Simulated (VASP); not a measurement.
# PtSe2 in VASP: a series of runs

The runs below take PtSe2 through relaxation of cell and atoms, with r2SCAN+rVV10, PBE+D3(BJ), PBEsol.

All numbers are computed with VASP 6.6.1; they aren't measurements. Logs are shortened: lines on timing, memory, paths and dates and some standing lists are left out, and cuts for length are marked.

### Step 1. The structure

The cell holds a slab with vacuum, 3 atoms: a = 3.318 Å, b = 3.318 Å, c = 21.115 Å, α = 90.00°, β = 90.00°, γ = 120.00°.

The cell was built by a generator and needn't be a form met in nature.

### Step 2. Relaxation of cell and atoms, r2SCAN+rVV10

INCAR

```
SYSTEM = PtSe2
PREC = Accurate ; ENCUT = 600
EDIFF = 1E-6 ; ISMEAR = 0
SIGMA = 0.03 ; LREAL = .False.
LASPH = .True. ; NELM = 120
ALGO = Normal ; ISIF = 3
LWAVE = .False. ; LCHARG = .False.
METAGGA = R2SCAN ; LMIXTAU = .True.
LUSE_VDW = .True. ; IVDW_NL = 2
BPARAM = 11.95 ; CPARAM = 0.0093
IBRION = 2 ; NSW = 90
EDIFFG = -0.01 ; LATTICE_CONSTRAINTS = .TRUE. .TRUE. .FALSE.
```

KPOINTS

```
Automatic mesh
0
Gamma
  12 12 1
  0 0 0
```

POSCAR

```
PtSe2
1.0
    3.3175241600      0.0000000000      0.0000000000
   -1.6587620800      2.8730602000      0.0000000000
    0.0000000000      0.0000000000     21.1145639800
Pt Se
1 2
Direct
    0.0000000000      0.0000000000      0.5000000000
    0.3333333300      0.6666666700      0.5737539300
    0.3333333300      0.6666666700      0.4262460700
```

Potentials or basis: VASP PAW PBE potentials, release 64 (Pt, Se).

On the command line:

```sh
$ cat potpaw_PBE.64/Pt/POTCAR potpaw_PBE.64/Se/POTCAR > POTCAR
$ mpirun -np 1 vasp_std > vasp.out
```

OUTCAR:

```text
SYSTEM = PtSe2
   PREC = Accurate
   ENCUT = 600
   EDIFF = 1E-6
   ISMEAR = 0
   LREAL = .False.
   LASPH = .True.
   NELM = 120
   ISIF = 3
   METAGGA = R2SCAN
   IVDW_NL = 2
   BPARAM = 11.95
   IBRION = 2
   NSW = 90
   EDIFFG = -0.01

 ion  position               nearest neighbor table
   1  0.000  0.000  0.500-   2 2.47   3 2.47   2 2.47   3 2.47   2 2.47   3 2.47
   2  0.333  0.667  0.574-   1 2.47   1 2.47   1 2.47
   3  0.333  0.667  0.426-   1 2.47   1 2.47   1 2.47

  LATTYP: Found a hexagonal cell.
 ALAT       =     3.3175241600
 C/A-ratio  =     6.3645546985

  Lattice vectors:

 A1 = (   3.3175241600,   0.0000000000,   0.0000000000)
 A2 = (  -1.6587620800,   2.8730602000,   0.0000000000)
 A3 = (   0.0000000000,   0.0000000000,  21.1145639800)

Analysis of symmetry for initial positions (statically):
=====================================================================
 Subroutine PRICEL returns:
 Original cell was already a primitive cell.

 Routine SETGRP: Setting up the symmetry group for a
 hexagonal supercell.

 Subroutine GETGRP returns: Found 12 space group operations
 (whereof 12 operations were pure point group operations)
 out of a pool of 24 trial point group operations.

The static configuration has the point symmetry D_3h.

Analysis of symmetry for dynamics (positions and initial velocities):
=====================================================================
 Subroutine PRICEL returns:
 Original cell was already a primitive cell.

 Routine SETGRP: Setting up the symmetry group for a
 hexagonal supercell.

 Subroutine GETGRP returns: Found 12 space group operations
 (whereof 12 operations were pure point group operations)
 out of a pool of 24 trial point group operations.

The dynamic configuration has the point symmetry D_3h.

 Subroutine INISYM returns: Found 12 space group operations
 (whereof 12 operations are pure point group operations),
 and found     1 'primitive' translations

----------------------------------------------------------------------------------------

                                     Primitive cell

  volume of cell :     201.2523

  direct lattice vectors                    reciprocal lattice vectors
     3.317524160  0.000000000  0.000000000     0.301429606  0.174030464  0.000000000
    -1.658762080  2.873060200  0.000000000     0.000000000  0.348060928  0.000000000
     0.000000000  0.000000000 21.114563980     0.000000000  0.000000000  0.047360675

  length of vectors
     3.317524160  3.317524160 21.114563980     0.348060928  0.348060928  0.047360675

  position of ions in fractional coordinates (direct lattice)
     0.000000000  0.000000000  0.500000000
     0.333333330  0.666666670  0.573753930
     0.333333330  0.666666670  0.426246070

  ion indices of the primitive-cell ions
   primitive index   ion index
                 1           1
                 2           2
                 3           3

----------------------------------------------------------------------------------------

 KPOINTS: Automatic mesh

Automatic generation of k-mesh.
 Grid dimensions read from file:
 generate k-points for:   12   12    1

 Generating k-lattice:

  Cartesian coordinates                     Fractional coordinates (reciprocal lattice)
     0.025119134  0.014502539  0.000000000     0.083333333  0.000000000  0.000000000
     0.000000000  0.029005077  0.000000000     0.000000000  0.083333333  0.000000000
     0.000000000  0.000000000  0.047360675     0.000000000  0.000000000  1.000000000

  Length of vectors
     0.029005077  0.029005077  0.047360675

  Shift w.r.t. Gamma in fractional coordinates (k-lattice)
     0.000000000  0.000000000  0.000000000

 Subroutine IBZKPT returns following result:
 ===========================================

 Found     19 irreducible k-points:

 Following reciprocal coordinates:
            Coordinates               Weight
  0.000000  0.000000  0.000000      1.000000
  0.083333  0.000000  0.000000      6.000000
  0.166667 -0.000000  0.000000      6.000000
  0.250000  0.000000  0.000000      6.000000
  0.333333  0.000000  0.000000      6.000000
  0.416667  0.000000  0.000000      6.000000
[... 11 lines left out ...]
  0.333333  0.250000  0.000000     12.000000
  0.333333  0.333333  0.000000      2.000000
   k-points           NKPTS =     19   k-points in BZ     NKDIM =     19   number of bands    NBANDS=     15
   number of dos      NEDOS =    301   number of ions     NIONS =      3
   total plane-waves  NPLWV = 141120
   dimension x,y,z NGX =    28 NGY =   28 NGZ =  180
   dimension x,y,z NGXF=    56 NGYF=   56 NGZF=  360
   ions per type =               1   2
   NGX,Y,Z   is equivalent  to a cutoff of  14.03, 14.03, 14.17 a.u.
   NGXF,Y,Z  is equivalent  to a cutoff of  28.06, 28.06, 28.34 a.u.
 SYSTEM =  PtSe2
   PREC   = accura    normal or accurate (medium, high low for compatibility)
   ISTART =      0    job   : 0-new  1-cont  2-samecut
   ICHARG =      2    charge: 1-file 2-atom 10-const
   ISPIN  =      1    spin polarized calculation?
   LNONCOLLINEAR =      F non collinear calculations
   LSORBIT =      F    spin-orbit coupling
   LASPH  =      T    aspherical Exc in radial PAW
   ENCUT  =  600.0 eV  44.10 Ry    6.64 a.u.   6.63  6.63 42.17*2*pi/ulx,y,z
   NELM   =    120;   NELMIN=  2; NELMDL= -5     # of ELM steps
   EDIFF  = 0.1E-05   stopping-criterion for ELM
   LREAL  =      F    real-space projection
   EDIFFG = -.1E-01   stopping-criterion for IOM
   NSW    =     90    number of steps for IOM
   IBRION =      2    ionic relax: 0-MD 1-quasi-New 2-CG
   NFREE  =      1    steps in history (QN), initial steepest desc. (CG)
   ISIF   =      3    stress and relaxation
   ISYM   =      2    0-nonsym 1-usesym 2-fastsym
   POTIM  = 0.5000    time-step for ionic-motion
   TEBEG  =    0.0;   TEEND  =   0.0 temperature during run
   PSTRESS=    0.0 pullay stress
   NELECT =      22.0000    total number of electrons
   NUPDOWN=      -1.0000    fix difference up-down
   EMIN   =  10.00;   EMAX   =-10.00  energy-range for DOS
   EFERMI =   0.00;   METHOD = LEGACY
   ISMEAR =     0;   SIGMA  =   0.03  broadening in eV -4-tet -1-fermi 0-gaus
   EFERMI_NEDOS =   21; number of points for ismear=-14 and -15
   IALGO  =     38    algorithm
   IMIX   =      4    mixing-type and parameters
     AMIX     =   0.40;   BMIX     =  1.00
     AMIX_MAG =   1.60;   BMIX_MAG =  1.00
  volume/ion in A,a.u.               =      67.08       452.71
  Fermi-wavevector in a.u.,A,eV,Ry     =   0.782772  1.479225  8.336730  0.612732
  Thomas-Fermi vector in A             =   1.886564
   LORBIT       =      0    0 simple, 1 ext, 2 COOP (PROOUT), +10 PAW based schemes
   METAGGA = R2SCAN    functional components
   LHFCALC =     F    Hartree Fock is set to
   AEXX    =    0.0000 exact exchange contribution
   IVDW_NL    =     2    kernel type
   BPARAM     =11.9500
   IVDW    =     0    specifies the selected vdW correction
   LEPSILON=     F    determine dielectric tensor
   LRPA    =     F    only Hartree local field effects (RPA)
 conjugate gradient relaxation of ions
 non-spin polarized calculation
 Gauss-broadening in eV      SIGMA  =   0.03
  energy-cutoff  :      600.00
  volume of cell :      201.25
 maximum number of plane-waves:      6793
 NGX is ok and might be reduce to    28
   NGX = 13   NGY = 13   NGZ = 85

--------------------------------------- Ionic step        1  -------------------------------------------

 number of electron      22.0000001 magnetization

 Free energy of the ion-electron system (eV)
  ---------------------------------------------------
  ext. energy  EPLUGINS =         0.00000000
  ---------------------------------------------------
  free energy    TOTEN  =       -78.82603351 eV

  energy without entropy =      -78.82365364  energy(sigma->0) =      -78.82484358

------------------------ aborting loop because EDIFF is reached ----------------------------------------

  FORCE on cell =-STRESS in cart. coord.  units (eV):
  Direction    XX          YY          ZZ          XY          YZ          ZX
  --------------------------------------------------------------------------------------
  -------------------------------------------------------------------------------------
  Total        6.7609230      6.7609230      3.8223071      0.0000000      0.0000000      0.0000000
  in kB       53.8239587     53.8239587     30.4295284      0.0000000      0.0000000      0.0000000
  external PRESSURE =      46.0258153 kB  Pullay stress =       0.0000000 kB
[... 92 lines left out ...]
  FREE ENERGIE OF THE ION-ELECTRON SYSTEM (eV)
  ---------------------------------------------------
  free  energy   TOTEN  =       -79.1794075745 eV

  energy  without entropy=      -79.1785004618  energy(sigma->0) =      -79.17895402

[... ionic steps 4 to 7 ...]

--------------------------------------- Ionic step        8  -------------------------------------------

 number of electron      21.9999998 magnetization

------------------------ aborting loop because EDIFF is reached ----------------------------------------

  FORCE on cell =-STRESS in cart. coord.  units (eV):
  Direction    XX          YY          ZZ          XY          YZ          ZX
  --------------------------------------------------------------------------------------
  -------------------------------------------------------------------------------------
  Total       -0.0896185     -0.0896185     -0.0696753     -0.0000000      0.0000000      0.0000000
  in kB       -0.6113798     -0.6113798     -0.4753264     -0.0000000      0.0000000      0.0000000
  external PRESSURE =      -0.5660286 kB  Pullay stress =       0.0000000 kB
[... 59 lines left out ...]
  energy  without entropy=      -79.2385061448  energy(sigma->0) =      -79.23900578

--------------------------------------- Ionic step       10  -------------------------------------------

 number of electron      21.9999998 magnetization

 Free energy of the ion-electron system (eV)
  ---------------------------------------------------
  ext. energy  EPLUGINS =         0.00000000
  ---------------------------------------------------
  free energy    TOTEN  =       -79.23980453 eV

  energy without entropy =      -79.23881718  energy(sigma->0) =      -79.23931086

 E-fermi :  -1.9791     XC(G=0):  -3.4880

 val. band max:       -2.0180064682   @ k =   0.0833   0.0833   0.0000
 cond. band min:      -1.9675515838   @ k =   0.0833   0.0833   0.0000
 fundamental gap:      0.0504548844
 Fermi energy:        -1.9791302408

 k-point     1 :       0.0000    0.0000    0.0000
  band No.  band energies     occupation
      1     -17.8019      2.00000
      2     -16.1190      2.00000
      3      -8.7622      2.00000
      4      -7.2077      2.00000
      5      -7.2077      2.00000
      6      -6.5346      2.00000
      7      -6.5346      2.00000
      8      -4.7985      2.00000
      9      -3.7613      2.00000
     10      -1.3371      0.00000
     11      -1.3371      0.00000
     12      -1.1236      0.00000
     13      -1.1236      0.00000
     14       1.2289      0.00000
     15       2.7501      0.00000
[... 352 lines left out ...]
  FREE ENERGIE OF THE ION-ELECTRON SYSTEM (eV)
  ---------------------------------------------------
  free  energy   TOTEN  =       -79.2398045305 eV

  energy  without entropy=      -79.2388171802  energy(sigma->0) =      -79.23931086

 reached required accuracy - stopping structural energy minimisation
```

Run time: 2.2 h. Hardware: 1 thread of AMD EPYC 7R13 (Zen 3), shared host; peak memory 0.95 GiB.

Results:

```
Free energy                            : -79.2398 eV
Relaxed volume                         : 78.17 Å³/atom
Relaxed cell                           : a = 3.581 Å, b = 3.581 Å, c = 21.115 Å, α = 90.00°, β = 90.00°, γ = 120.00°
Space group after relaxing (to 0.05 Å) : P-6m2 (No. 187)
Energy gained by relaxing              : 137.9 meV/atom
Ionic steps                            : 10
Largest force after relaxing           : 0.006 eV/Å
Band gap on the k mesh                 : none (metal or under the smearing width)
```

Forces on the atoms (eV/Å):
```
Pt   0.000  0.000  0.000
Se   0.000  0.000  0.006
Se   0.000  0.000 -0.006
```

Step by step:
| step | energy change (eV) | largest force (eV/Å) | pressure (GPa) | volume (Å³) |
| --- | --- | --- | --- | --- |
| 1 | 0.0000 | 1.2316 | 4.60 | 201.25 |
| 2 | -0.0294 | 1.7028 | -3.22 | 247.39 |
| 3 | -0.3534 | 0.5536 | -0.34 | 222.84 |
| 4 | -0.3534 | 0.5252 | -0.26 | 222.40 |
| 5 | -0.3770 | 0.4185 | -0.23 | 225.04 |
| 6 | -0.4106 | 0.1393 | -0.12 | 231.91 |
| 7 | -0.4137 | 0.0295 | -0.06 | 234.61 |
| 8 | -0.4137 | 0.0192 | -0.06 | 234.85 |
| 9 | -0.4135 | 0.0536 | 0.11 | 233.84 |
| 10 | -0.4138 | 0.0060 | 0.00 | 234.50 |

Final structure:
```
Pt Se
1.0
     3.58108    0.00000    0.00000
    -1.79054    3.10131    0.00000
     0.00000    0.00000   21.11456
Pt Se
1 2
Direct
  0.00000 0.00000 0.50000
  0.33333 0.66667 0.57024
  0.33333 0.66667 0.42976
```

Caveat: the volume moved by over 15 % at a fixed basis, so the end points are rough; the PAW data sets were made with another functional, which shifts forces and pressure a little.

(Continued in part 2 of 2.)
